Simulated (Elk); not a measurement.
**Turning relativity up and down in Re (fcc type)**

```
Re
1.0
     0.00000    1.95569    1.95569
     1.95569    0.00000    1.95569
     1.95569    1.95569    0.00000
Re
1
Direct
  0.00000 0.00000 0.00000
```

This is a prototype cell at a chosen volume, and whether it is the ground state is a separate question.

Level of theory: DFT with PBE, scalar-relativistic, in Elk 11.2.3 (with local patches); a Γ-centred 17×17×17 k mesh, Fermi–Dirac smearing of 0.082 eV, R·Kmax = 7.5, lmax = 8, sphere radii Re 2.41 bohr, no spin polarisation. all-electron APW+lo with Dirac cores.

Spin–orbit coupling is left out of the bands (the Dirac cores keep it), which matters for the heavy atoms. Elk's basis wasn't converged run by run.

The speed of light is multiplied by the factor in the first column at a fixed cell: 100 is the non-relativistic limit, and factors under 1 make relativity stronger than in nature. Core levels are depths below the Fermi level (valence top where gapped); d and s states are counted within 12 eV under the Fermi level. The bcc partner has the same volume and radius and a 17×17×17 mesh; energies are extrapolated to zero smearing.

| c/c0 | N(EF), interpolated DOS (states/eV/atom) | Re 4s (eV) | Re 4p splitting (eV) | centre of filled d (eV) | filled s in the sphere (e) | E(fcc) − E(bcc) (meV/atom) | sphere electrons − Z, Re |
| --- | --- | --- | --- | --- | --- | --- | --- |
| 0.8 | 0.81 | 671.5 | 133.83 | -3.04 | 0.51 | -268.3 | -2.165 |
| 0.9 | 0.79 | 623.7 | 96.01 | -2.99 | ? | -249.9 | -2.147 |
| 1 | 0.82 | 594.1 | 72.96 | -2.96 | 0.41 | -236.4 | -2.127 |
| 100 | 1.05 | 496.3 | 0.01 | -2.85 | 0.29 | -218.1 | -2.013 |

Fill in "filled s in the sphere (e)" for the row "0.9".

0.45.

One more run gave N(EF), interpolated DOS (states/eV/atom) = 1.04, Re 4s (eV) = 499.6, Re 4p splitting (eV) = 2.32, centre of filled d (eV) = -2.85, filled s in the sphere (e) = 0.30, E(fcc) − E(bcc) (meV/atom) = -217.6, sphere electrons − Z, Re = -2.018. By which factor was the speed of light scaled?

5. The s level of the table deepens steadily as c falls, which places it among the rows.

How does the Re 4p splitting scale with c?

From c/c0 = 0.8 to 1 it falls from 133.83 to 72.96 eV, a power of c^-2.72. First-order theory gives c^−2; the excess comes from higher orders in (Z/c)², which pull the p1/2 state in.

Timing: 10 timed runs behind this took 30 to 36 s of wall time each (median 31 s), on one thread of Arm Neoverse V1. Launch command: `OMP_NUM_THREADS=1 elk`. The hosts were shared with other jobs, which can slow a run.
